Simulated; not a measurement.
Input of a run:

The input input.yaml:

```yaml
crystal:
  lattice:
    - [6.81088782, 3.40544391, 3.40544391]
    - [3.40544391, 6.81088782, 3.40544391]
    - [3.40544391, 3.40544391, 6.81088782]
  atoms:
    - { symbol: Gd, position: [0.0, 0.0, 0.0], spin: 7.0 }
    - { symbol: Gd, position: [0.5, 0.5, 0.5], spin: -7.0 }
    - { symbol: Br, position: [0.25, 0.25, 0.25] }
    - { symbol: Br, position: [0.75, 0.75, 0.75] }
    - { symbol: Br, position: [0.125, 0.125, 0.125] }
    - { symbol: Br, position: [0.625, 0.625, 0.625] }
    - { symbol: Br, position: [0.375, 0.375, 0.375] }
    - { symbol: Br, position: [0.875, 0.875, 0.875] }
hamiltonian:
  xc: lda
  pseudopotentials: { kind: paw }
  hubbard: { sites: [{ species: Gd, l: f, u_eff: 3.0 }] }
magnetization:
  spin_polarized: true
kpoints:
  mp_grid: { grid: [5, 5, 5] }
scf:
  occupations: { method: gaussian, width: 0.05 }
output:
  forces: true
  stress: true
  eigenvalues: true
```

Potentials or basis: built-in PAW.

Launch:

```bash
$ dft run input.yaml --threads 4 --pin off --max-ram 11264MiB --backend cpu --events-out ev --progress --plain --runs-dir out
```

(1) What does it give for the net moment?

(2) Estimate the pressure.

(3) What does it give for the site moments?

(4) Estimate the absolute moment.

Results:

(1) 0.00 μB per cell.

(2) 16.1 GPa.

(3) Gd +6.96, -6.96; Br +0.00, -0.00, +0.01, -0.01 μB.

(4) 14.13 μB per cell.

Caveat: the magnetic or orbital state may not be the lowest; odd divisions of the mesh miss points on the zone boundary, where band edges often lie, so the gap on the mesh can be too wide; spin-orbit coupling is left out, which moves the levels of the heavy elements; the PAW data sets come from PBE, with cores solved anew for the run's functional, which leaves a small shift of forces and pressure.

Run time: the LDA+U single point behind this (8 atoms in its input) took 7 s (wall time) on 4 threads of Arm Neoverse V2, with a peak memory of 0.75 GiB. The host was shared, and the program was a development build.
